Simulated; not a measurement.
Method: DFT PBE, scalar-relativistic, plane waves, PAW. All cells share a 420 eV cutoff and Γ-centred k meshes spaced at most about 0.3 Å⁻¹ (about 0.25 or finer for metals, 2π included). No spin polarisation.

The zero of energy is the elements' standard structures at the same level; no fitted shifts are applied.

All energies are static (0 K, no zero-point motion). The k mesh leaves some 4 meV/atom of noise in the energy of each metallic cell. Kohn–Sham gaps at this level usually fall short of measured ones. The zero gap of In5GaAs6 P-4m2, InAs F-43m may come from the functional, which often closes small gaps. The reference form of As is held partly by dispersion forces, which this level lacks.

The competitors are the elements and 9 reference phases of this chemical system (from databases or known types, among them Ga3As, GaAs, In2GaAs3, In3As, In3Ga, InAs, InGa, InGa3), relaxed at the same level; other known phases may be missing.

Question: Find a crystal containing In, Ga and As that lies within 0.1 eV/atom of the hull of database phases or under it, and is metallic.

Answer: In5GaAs6, space group P-4m2 (No. 115), at -0.251 eV/atom against the elements, with no gap on its mesh. In on a site of symmetry 2mm has 4 As at 2.67 Å; In on a second site of symmetry 2mm is surrounded by 4 As at 2.67 Å; Ga is surrounded by 4 As at 2.55 Å; As on its first site is surrounded by 4 In at 2.67 Å; 3 more sites not described.

```cif
data_structure
_symmetry_space_group_name_H-M 'P 1'
_symmetry_Int_Tables_number 1
_cell_length_a 4.3186
_cell_length_b 4.3186
_cell_length_c 18.3890
_cell_angle_alpha 90.000
_cell_angle_beta 90.000
_cell_angle_gamma 90.000
_cell_volume 342.96
loop_
_atom_site_label
_atom_site_type_symbol
_atom_site_fract_x
_atom_site_fract_y
_atom_site_fract_z
_atom_site_occupancy
In1 In 0.50000 0.50000 0.15918 1
In2 In 0.00000 0.00000 0.32955 1
In3 In 0.50000 0.50000 0.50000 1
In4 In 0.00000 0.00000 0.67045 1
In5 In 0.50000 0.50000 0.84082 1
Ga1 Ga 0.00000 0.00000 0.00000 1
As1 As 0.50000 0.00000 0.24434 1
As2 As 0.00000 0.50000 0.41477 1
As3 As 0.50000 0.00000 0.58523 1
As4 As 0.00000 0.50000 0.75566 1
As5 As 0.50000 0.00000 0.92652 1
As6 As 0.00000 0.50000 0.07348 1
```

The lowest competing mixture:

| phase | space group | source | share of atoms | ΔE_f (eV/atom) |
| --- | --- | --- | --- | --- |
| GaAs | F-43m (No. 216) | COD | 0.1667 | -0.352 |
| InAs | F-43m (No. 216) | COD | 0.8333 | -0.244 |

The candidate lies 11 meV/atom above it. The candidate matches no cell in the subsets of the Crystallography Open Database and the Materials Project at hand. Such a margin is small enough for a metastable phase. Whether it is a true minimum wasn't tested by phonons. Other answers may fit too; this one was computed.
